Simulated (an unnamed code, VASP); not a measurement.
# Si in two plane-wave programs, part 2 of 2

One calculation is typed for both programs; each brings its own data sets. How far apart do they land? The cell is taken from a series of runs on this material, whose earlier steps may have relaxed, scaled, displaced or heated it; both programs get it as it stands.

VASP 6.6.1 and the unnamed code.

So far. Step 2 (VASP: single point, HSE06): The run ends at a pressure of -1.06 GPa.

### Step 3. The unnamed code: single point, HSE06

Level of this step: the unnamed code beside VASP: Kohn-Sham DFT, plane waves, HSE06 (unnamed code).

The unnamed code runs on its PAW soft_1 files.

The same cell, functional, mesh and smearing now go to the unnamed code.

input.yaml

```yaml
crystal:
  lattice:
    - [3.88042909, 0.0, 0.0]
    - [0.0, 3.88042909, 0.0]
    - [0.0, 0.0, 5.3878283443]
  atoms:
    - { symbol: Si, position: [0.0, 0.0, 0.5] }
    - { symbol: Si, position: [0.5, 0.0, 0.75] }
    - { symbol: Si, position: [0.5, 0.5, 0.0] }
    - { symbol: Si, position: [0.0, 0.5, 0.25] }
kpoints:
  mp_grid: { grid: [5, 5, 4] }
scf:
  occupations: { method: fermi_dirac, width: 0.02 }
hamiltonian:
  xc: hse06
  pseudopotentials: { kind: paw, paw: { folder: soft_1 } }
basis:
  ecutwfc: 600
output:
  forces: true
  stress: true
  write_density: true
  write_potential: true
  elf: true
  volumetric_format: npy
```

On the command line:

```console
$ dft run input.yaml --threads 8 --pin off --max-ram 18432MiB --backend cpu --events-out ev --progress --plain --runs-dir out
```

Numbers of over 12 decimals in the logs are rounded to 6 here.

What it wrote:

```text
Warning: output.stress: scf.convergence.dr2_threshold = 1e-7 eV (the SCF's general default) is looser than the 4e-10 eV advised for a printed stress (1e-10 eV for each atom of the cell: 4). What an SCF threshold leaves in a stress goes as its square root, and in the free energy as the threshold itself, and one threshold admits the most on a small cell: [figures from the program's tests cut] Set scf.convergence.dr2_threshold to 4e-10 eV or tighter. The threshold is an SCF's pass mark: one that does not reach it within its budget of iterations ends unconverged, or closes short of it on a stop that the run arms, and scf.convergence.dr2_threshold's page says what that costs each kind of run
Warning: output.stress: scf.exx.energy_threshold = 1e-6 eV is looser than the 4e-8 eV advised for a stress under a hybrid functional (1e-8 eV for each atom of the cell: 4). Every SCF of the exchange loop can meet its threshold on dr2 while the loop round them stops early: no threshold on dr2 bounds what that leaves in the stress. Set scf.exx.energy_threshold to 4e-8 eV or tighter. The threshold is the loop's pass mark: a loop that does not reach it within its budget of cycles ends unconverged, and scf.exx.energy_threshold's page has the law
Engine: dft, aarch64-unknown-linux-gnu
Pseudopotentials: kind: paw
Pseudopotential: Si, paw, valence charge 4, recommended cutoff 420 eV (normal), soft_1/Si.paw
Functional definition: HSE06
  parameter a = 0.25
  parameter omega = 0.11/bohr
  exchange = pbe_x - a*pbe_x_sr(omega) + a*exact_x_sr(omega)
  correlation = pbe_c
Crystal: 4 atoms, lattice volume = 81.128 Å³
Basis set: ecut = 600 eV, 2717 PW (Γ), exchange–correlation on 64×64×90 points (8 copies of the dense FFT grid, shifted against one another)
Bands: 12, of which v1, the nominal top of the filled ones, is band 8 counted from 1 (7 counted from 0)
Symmetry: 32 space group operations
Space group: I41/amd (ITA 141), of the structure as read, at distance tolerance 4.3e-5 Å
k-points: 18 of 100
Non-local potential: Si, projectors of the file, l = 0: 2, l = 1: 2, l = 2: 1
PAW form: soft (Blöchl's): semilocal exchange-correlation on the pseudo side does not see the compensation charge
PAW frozen core: Si, regenerated for the run's functional, and the local potential with it (the file was generated under x = pbe(κ = 0.804, μ = 0.219515), c = pbe(β = 0.066725))
PAW one-centre angular grid: Si, 110 points (default); XC on 64 Gauss nodes
Initial density: superposition of atomic densities (chi_scale 0.1, normalization cell)
Initial wavefunctions: pseudopotential atomic-orbital guess
Functional: x = pbe(κ = 0.804, μ = 0.219515), c = pbe(β = 0.066725), warm-up for x = pbe(κ = 0.804, μ = 0.219515) + 0.25 (exact − pbe) at short range (hse, ω = 0.207870 Å⁻¹), c = pbe(β = 0.066725); HSE06 as pw.x's `hse` composes it (authors' and Libxc's form: `xc: wpbeh`)
SCF iter   1: F=—  HF=-2543.511115 eV  |F-HF|=—  |Δ(HF+E_count)|=         —  Δρ=4.58e-2  dr2=1.54e0  ethr=1.00e-1  ⟨swp⟩=5.1  Hψ=830  notcnv=0
preconditioner: auto → none  [insulator: Δε(μ)=0.719 eV  Ē_g=8.066 eV  σ=0.020 eV  W_gap=1.00  n_scr=14 (ndim 8)  ℏωp=16.5 eV  f_vac=0.000  D(μ)=0.00/eV (n_scr^D=0)]
SCF iter   2: F=—  HF=-2543.228961 eV  |F-HF|=—  |Δ(HF+E_count)|=   2.82e-1  Δρ=2.08e-2  dr2=2.77e-1  ethr=9.63e-3  ⟨swp⟩=2.6  Hψ=448  notcnv=0
iter 3 solved again at ethr=2.96e-6 eV; its pass at ethr=1.73e-3 eV (dr2=4.74e-4 eV) is discarded
SCF iter   3: F=—  HF=-2543.189915 eV  |F-HF|=—  |Δ(HF+E_count)|=   3.90e-2  Δρ=1.14e-3  dr2=6.56e-4  ethr=2.96e-6  ⟨swp⟩=5.7  Hψ=1419  notcnv=0  defer=8
eigensolver tolerance schedule calibrated: the retry pair's looser diagonalisation under-reported the residual by θ = 0.28 (0.10/decade); ethr = c·dr2/N_el runs at the constant in force after the calibration composes with the one it found (an armed cap, an earlier calibration), c = 9.9e-2
SCF iter   4: F=—  HF=-2543.190305 eV  |F-HF|=—  |Δ(HF+E_count)|=   3.89e-4  Δρ=2.15e-4  dr2=2.11e-5  ethr=2.96e-6  ⟨swp⟩=2.9  Hψ=454  notcnv=0  defer=3
SCF iter   5: F=-2543.190337 eV  HF=-2543.190337 eV  |F-HF|=7.58e-8  |Δ(HF+E_count)|=   3.27e-5  Δρ=1.60e-5  dr2=3.15e-7  ethr=1.31e-7  ⟨swp⟩=3.3  Hψ=505  notcnv=0  defer=3
SCF 1 stopped early in 5 iterations: F = -2543.190337 eV  dr2 = 3.15e-7
  greatest PAW one-centre occupation: 0.623 electrons in one spin orbital (limit 2), on the Si atom at site 3 (counted from 0), in its partial waves of l = 0
Initial density: handed on by an earlier stage of this run
Initial wavefunctions: those handed on with the density
Functional: x = pbe(κ = 0.804, μ = 0.219515) + 0.25 (exact − pbe) at short range (hse, ω = 0.207870 Å⁻¹), c = pbe(β = 0.066725); HSE06 as pw.x's `hse` composes it (authors' and Libxc's form: `xc: wpbeh`)
Exchange kernel: α = 0.2500, screened, ω = 0.2079 Å⁻¹, Wigner–Seitz truncation, v(0) = 1045.2384 eV·Å³, q-mesh 5×5×4, nearest image of the exchange supercell L = 19.40 Å, pair-density grid 18×18×24, without the augmentation charges, whose exchange is taken in its separable form by FFT convolution over the k-point mesh (sized by the pseudopotential files, 32×32×45 at the most), smooth part of the exact exchange by density-matrix convolution
Frozen-core exchange: fock
SCF iter   1: F=—  HF=-2545.138616 eV  |F-HF|=—  |Δ(HF+E_count)|=         —  Δρ=3.20e-3  dr2=6.34e-3  ethr=1.97e-8  ⟨swp⟩=11.8  Hψ=1617  notcnv=0
preconditioner: auto → none  [insulator: Δε(μ)=0.942 eV  Ē_g=9.156 eV  σ=0.020 eV  W_gap=1.00  n_scr=14 (ndim 8)  ℏωp=16.5 eV  f_vac=0.000  D(μ)=0.00/eV (n_scr^D=0)]
SCF iter   2: F=—  HF=-2545.135371 eV  |F-HF|=—  |Δ(HF+E_count)|=   3.25e-3  Δρ=9.40e-4  dr2=8.83e-4  ethr=1.97e-8  ⟨swp⟩=5.1  Hψ=863  notcnv=0
SCF iter   3: F=—  HF=-2545.141750 eV  |F-HF|=—  |Δ(HF+E_count)|=   6.38e-3  Δρ=3.41e-4  dr2=7.53e-5  ethr=1.97e-8  ⟨swp⟩=5.7  Hψ=950  notcnv=0
SCF iter   4: F=—  HF=-2545.141726 eV  |F-HF|=—  |Δ(HF+E_count)|=   2.38e-5  Δρ=3.40e-5  dr2=2.07e-5  ethr=1.97e-8  ⟨swp⟩=4.0  Hψ=617  notcnv=0
SCF iter   5: F=-2545.141900 eV  HF=-2545.141903 eV  |F-HF|=2.97e-6  |Δ(HF+E_count)|=   1.77e-4  Δρ=9.49e-5  dr2=6.37e-6  ethr=5.46e-9  ⟨swp⟩=5.1  Hψ=808  notcnv=0
SCF 2 stopped early in 5 iterations: F = -2545.141900 eV  dr2 = 6.37e-6
  greatest PAW one-centre occupation: 0.626 electrons in one spin orbital (limit 2), on the Si atom at site 3 (counted from 0), in its partial waves of l = 0
hybrid outer 1: dexx = +7.750e-3 eV, tail = 1.73e-5 eV
Exchange kernel: α = 0.2500, screened, ω = 0.2079 Å⁻¹, Wigner–Seitz truncation, v(0) = 1045.2384 eV·Å³, q-mesh 5×5×4, nearest image of the exchange supercell L = 19.40 Å, pair-density grid 18×18×24, without the augmentation charges, whose exchange is taken in its separable form by FFT convolution over the k-point mesh (sized by the pseudopotential files, 32×32×45 at the most), smooth part of the exact exchange by density-matrix convolution
Frozen-core exchange: fock
SCF iter   1: F=—  HF=-2545.141876 eV  |F-HF|=—  |Δ(HF+E_count)|=         —  Δρ=2.13e-5  dr2=3.52e-7  ethr=5.39e-7  ⟨swp⟩=4.8  Hψ=546  notcnv=0
preconditioner: auto → none  [insulator: Δε(μ)=0.992 eV  Ē_g=9.172 eV  σ=0.020 eV  W_gap=1.00  n_scr=14 (ndim 8)  ℏωp=16.5 eV  f_vac=0.000  D(μ)=0.00/eV (n_scr^D=0)]
SCF iter   2: F=—  HF=-2545.141876 eV  |F-HF|=—  |Δ(HF+E_count)|=   7.31e-8  Δρ=3.85e-6  dr2=1.53e-8  ethr=2.13e-9  ⟨swp⟩=3.7  Hψ=482  notcnv=0
SCF iter   3: F=-2545.141876 eV  HF=-2545.141876 eV  |F-HF|=4.45e-10  |Δ(HF+E_count)|=   6.90e-8  Δρ=1.09e-6  dr2=1.19e-9  ethr=2.16e-11  ⟨swp⟩=5.0  Hψ=790  notcnv=0  defer=1
SCF 3 converged in 3 iterations: F = -2545.141876 eV  dr2 = 1.19e-9
  Residual-converged pass: ⟨swp⟩=2.6  Hψ=387  notcnv=0  max |occ|·‖R‖ = 2.4e-6 eV (tolerance 2.4e-6 eV)  dr2=1.18e-9  dr2_onsite=3.17e-11  max |Δocc| = 2.2e-20
hybrid outer 2: dexx = +8.096e-8 eV, tail = 2.65e-9 eV, Δε = 1.19e-3 eV (about 3.89e-5 eV left of the loop's levels)
hybrid SCF converged: 2 outer / 8 inner (+5 warm-up), last move |dexx| = 8.10e-8 eV, tail = 2.65e-9 eV
Stability not checked: this state was not tested for a lower state beside it, because the functional holds exact exchange (a hybrid, or Hartree-Fock), whose exchange loop this test does not read (fock_operator; see scf.lower_state_search)
Free energy (F): -2545.141876 eV
Frozen-core exchange: fock
Harris-Foulkes:  -2545.141876 eV  (|F-HF|=4.45e-10)
Internal energy: -2545.141876 eV  (E = F + TS)
E sigma→0 (E₀):  -2545.141876 eV
Fermi energy:    6.335038 eV
--- Per-component energies (eV) ---
  E_band       = 3.335267
  E_kinetic    = 162.185799
  E_local      = -98.177009  (includes V_loc(G=0)·N_el)
  E_nonlocal   = 89.019406
  E_hartree    = 30.216041
  E_xc         = -183.650829
  E_vxc        = -155.532758  (∫ρ·V_xc dr)
  E_exx        = -22.273249  (= α·E_x^exact, valence–valence)
  E_paw        = -2067.111312  (= ΣΔE_a)
  E_vpaw       = -10.046046  (= ΣTr[D̂ρ^β])
  E_aug_tail   = 0.000034  (compensation charges beyond the density's cutoff)
  E_ewald      = -455.114291
  E_core_change = -0.236465  (= ΣΔE_core)
  E_smearing   = -0.000000  (= −TS)
  E_closure    = 0.000000  (closes the sum)
  Σ components = -2545.141876   (vs F -2545.141876, Δ=0.00e0)
--- Forces (eV/Å), atoms counted from 1 ---
  atom   1  Si    -0.00000000     0.00000000     0.00000000
  atom   2  Si     0.00000000    -0.00000000     0.00000000
  atom   3  Si    -0.00000000     0.00000000     0.00000000
  atom   4  Si     0.00000000    -0.00000000     0.00000000
  max |Σ_I F_I| component: 2.78e-17 eV/Å
--- Stress (GPa, compression-positive) ---
       -1.211972       0.000000       0.000000
        0.000000      -1.211972       0.000000
        0.000000       0.000000       0.175947
  P = ⅓ Tr σ = -0.7493 GPa (-7.493 kbar)
--- Band table (eV; the first three rows and the last of 18) ---
  k-point 0: bands = ["-7.4440", "-2.7967", "-2.7967", "2.5440", "2.5440", "5.7030", "5.7030", "5.8462", "6.9593", "6.9593"]
  k-point 1: bands = ["-7.1385", "-4.7600", "-0.4763", "2.8251", "2.8251", "4.4205", "4.8536", "4.8536", "6.8378", "7.8944"]
  k-point 2: bands = ["-6.2321", "-6.2321", "2.0091", "2.0091", "3.6419", "3.6419", "3.6419", "3.6419", "7.3988", "7.3988"]
  k-point 17: bands = ["-3.7638", "-3.7638", "-1.7517", "-1.7517", "1.1814", "1.1814", "2.6614", "2.6614", "9.7501", "9.7501"]
  guard bands above this table: 2 of the run's 12 bands. The solve was not asked for them (output.publish_guard_bands: true or output.eigenvalues: true publishes all)
```

Together with a second run for the bands (not shown), it took 2.7 min on 8 threads of Arm Neoverse V2, shared host.

The run ends at a pressure of -0.75 GPa.

### Step 4. Side by side

Known differences besides the potentials themselves: exact exchange at q = 0 is treated differently, which shows on coarse meshes; VASP keeps PBE cores, the unnamed code makes them for the functional; the cutoff is 600 eV in the unnamed code and 400 eV in VASP; VASP takes a coarser grid for exact exchange (PRECFOCK = Fast). Total energies have different zeros and are not compared.

Both answers:

```
              quantity  unnamed  VASP  difference
        pressure (GPa)   -0.75  -1.06       +0.31
gap on the k mesh (eV)   0.992  1.003      -0.011
```

A gap on the mesh is an upper bound, since the band edges may lie between its points.

### Step 5. Summary of results

```yaml
difference_in_gap_on_the_k_mesh_single_point_hse06: -0.011 eV
```

In words: The difference in gap on the k mesh is -0.011 eV (single point, HSE06), within the 0.08 eV picked in this series as the mark of a large difference. How closely two codes agree says nothing of how well the functional describes the real material.

[Lines on the potential files, build, host, timing and source positions are cut from VASP's logs without a mark.]

[Logs are printed without paths, hosts, clocks, repeated set-up lines and the standing remarks that a program may print on its own settings, such as how far it seeks lower states.]

[Hosts, paths, dates, database ids (printed as entryN), source tags and the programs' standing remarks are cut or masked in the printed files.]

[VASP runs that did not converge can be left out without a line of their own.]
